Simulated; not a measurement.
An input:

```yaml
crystal:
  lattice:
    - [0.0, 1.9008071574, 1.9008071574]
    - [1.9008071574, 0.0, 1.9008071574]
    - [1.9008071574, 1.9008071574, 0.0]
  atoms:
    - { symbol: Rh, position: [0.0, 0.0, 0.0] }
hamiltonian:
  xc: r2scan
  pseudopotentials:
    kind: paw
    paw:
      Rh: "pseudopotentials/Rh.paw"
basis:
  ecutwfc: 500
  fft_grid_basis: typed
kpoints:
  mp_grid: { grid: [14, 14, 14], shift: [0, 0, 0] }
magnetization:
  spin_polarized: false
scf:
  occupations: { method: fermi_dirac, width: 0.2 }
  lower_state_search: "off"
output:
  stress: true
  write_density: true
  write_potential: true
  elf: true
  volumetric_format: npy
```

and its output:

```
Engine: dft, aarch64-unknown-linux-gnu
Pseudopotentials: kind: paw
Pseudopotential: Rh, paw, valence charge 17, recommended cutoff 500 eV (meta_gga) 
Functional definition: r2SCAN
  parameter k0 = 0.174
  parameter k1 = 0.065
  parameter a1 = 4.9479
  exchange = r2scan_x(k0 = k0, k1 = k1, a1 = a1)
  correlation = r2scan_c
Crystal: 1 atoms, lattice volume = 13.735 Å³
Basis set: ecut = 500 eV, 339 PW (Γ), exchange–correlation on 80×80×80 points (64 copies of the dense FFT grid, shifted against one another)
Bands: 13, of which v1, the nominal top of the filled ones, is band 9 counted from 1 (8 counted from 0)
Symmetry: 48 space group operations
Space group: Fm-3m (ITA 225), of the structure as read, at distance tolerance 2.4e-5 Å
k-points: 104 of 2744
Non-local potential: Rh, projectors of the file, l = 0: 3, l = 1: 2, l = 2: 2, l = 3: 1
PAW form: soft (Blöchl's): semilocal exchange-correlation on the pseudo side does not see the compensation charge
PAW frozen core: Rh, regenerated for the run's functional (the file was generated under x = pbe(κ = 0.804, μ = 0.2195149727645171), c = pbe(β = 0.06672455060314922))
PAW one-centre angular grid: Rh, 590 points (default); XC on 160 Gauss nodes
Initial density: superposition of atomic densities (neutral atoms: chi_scale 0, normalization atom), corrected by the library's trained network
Initial wavefunctions: pseudopotential atomic-orbital guess
Functional: x = r2scan, c = r2scan; τ floored in thin density (d = 2e-4 eV/Å³)
SCF iter   1: F=-6415.356657 eV  HF=-6415.346870 eV  |F-HF|=9.79e-3  |Δ(HF+E_count)|=         —  Δρ=1.00e-2  dr2=4.81e-3  dr2_τ=9.27e-3  ethr=1.77e-3  ⟨swp⟩=4.7  Hψ=7838  notcnv=0
SCF iter   2: F=-6415.357811 eV  HF=-6415.357549 eV  |F-HF|=2.62e-4  |Δ(HF+E_count)|=   1.07e-2  Δρ=5.29e-3  dr2=1.21e-3  dr2_τ=2.68e-4  ethr=2.83e-5  ⟨swp⟩=2.1  Hψ=3038  notcnv=0
SCF iter   3: F=-6415.357802 eV  HF=-6415.357913 eV  |F-HF|=1.11e-4  |Δ(HF+E_count)|=   3.64e-4  Δρ=1.18e-3  dr2=1.54e-4  dr2_τ=3.13e-5  ethr=7.09e-6  ⟨swp⟩=2.2  Hψ=2628  notcnv=0
SCF iter   4: F=-6415.357872 eV  HF=-6415.357875 eV  |F-HF|=2.59e-6  |Δ(HF+E_count)|=   3.77e-5  Δρ=2.93e-4  dr2=9.09e-6  dr2_τ=1.30e-6  ethr=9.06e-7  ⟨swp⟩=2.3  Hψ=2516  notcnv=0
SCF iter   5: F=-6415.357877 eV  HF=-6415.357877 eV  |F-HF|=4.75e-7  |Δ(HF+E_count)|=   1.86e-6  Δρ=7.23e-5  dr2=2.83e-7  dr2_τ=4.00e-8  ethr=5.35e-8  ⟨swp⟩=2.2  Hψ=1808  notcnv=0
SCF iter   6: F=-6415.357878 eV  HF=-6415.357878 eV  |F-HF|=7.66e-9  |Δ(HF+E_count)|=   5.93e-7  Δρ=1.06e-5  dr2=1.29e-8  dr2_τ=1.00e-9  ethr=5.88e-10  ⟨swp⟩=9.0  Hψ=9331  notcnv=0
SCF 1 converged in 6 iterations: F = -6415.357878 eV  dr2 = 1.29e-8
SCF converged after 6 iterations
Free energy (F): -6415.357878 eV
Harris-Foulkes:  -6415.357878 eV  (|F-HF|=7.66e-9)
Internal energy: -6415.183972 eV  (E = F + TS)
E sigma→0 (E₀):  -6415.270925 eV
Entropy (-TS):   -0.173906 eV (-173.906 meV/atom)
Fermi energy:    22.223035 eV
--- Per-component energies (eV) ---
  E_band       = -101.665855
  E_kinetic    = 573.337636
  E_local      = -1563.460677  (includes V_loc(G=0)·N_el)
  E_nonlocal   = 355.543913
  E_hartree    = 550.312295
  E_xc         = -216.816606
  E_vxc        = -314.135186  (∫ρ·V_xc dr)
  E_paw        = -3604.285188  (= ΣΔE_a)
  E_vpaw       = -274.830654  (= ΣTr[D̂ρ^β])
  E_aug_tail   = 0.000692  (compensation charges beyond the density's cutoff)
  E_vtau       = 21.249902  (kinetic-family band-sum trace: ∫τ·v_τ [+ j·A + Jᵃ·Aᵃ] dr)
  E_ewald      = -2509.446077
  E_core_change = -0.369959  (= ΣΔE_core)
  E_smearing   = -0.173906  (= −TS)
  E_closure    = -0.000000  (closes the sum)
  Σ components = -6415.357878   (vs F -6415.357878, Δ=0.00e0)
--- Stress (GPa, compression-positive) ---
        1.326158       0.000000       0.000000
        0.000000       1.326158       0.000000
       -0.000000      -0.000000       1.326158
  P = ⅓ Tr σ = 1.3262 GPa (13.262 kbar)
--- Band table (eV; the first three rows and the last of 104) ---
  k-point 0: bands = ["-58.8860", "-25.5246", "-25.5246", "-25.5246", "14.0819", "19.0743", "19.0743", "19.0743", "21.1752", "21.1752", "38.7115", "44.3509", "44.3509"]
  k-point 1: bands = ["-58.8799", "-25.5645", "-25.5300", "-25.5300", "14.2955", "18.9813", "19.1569", "19.1569", "21.1308", "21.1308", "39.0133", "43.3142", "44.6583"]
  k-point 2: bands = ["-58.8629", "-25.6754", "-25.5450", "-25.5450", "14.8847", "18.7842", "19.3463", "19.3463", "21.0668", "21.0668", "39.7460", "41.3351", "45.5345"]
  k-point 103: bands = ["-58.7215", "-26.0866", "-25.9869", "-25.8179", "16.9498", "17.7386", "18.9744", "21.0875", "23.3000", "31.3309", "33.3297", "34.1598", "35.5386"]
```

Command:

```sh
dft run input.yaml --threads 2 --pin off --max-ram 5120MiB --backend cpu --events-out ev --progress --plain --runs-dir out
```

On 2 threads of Arm Neoverse V1 (shared host) this took about 2.1 s of wall time and 3.9 s of CPU time, with 0.31 GiB at the peak.
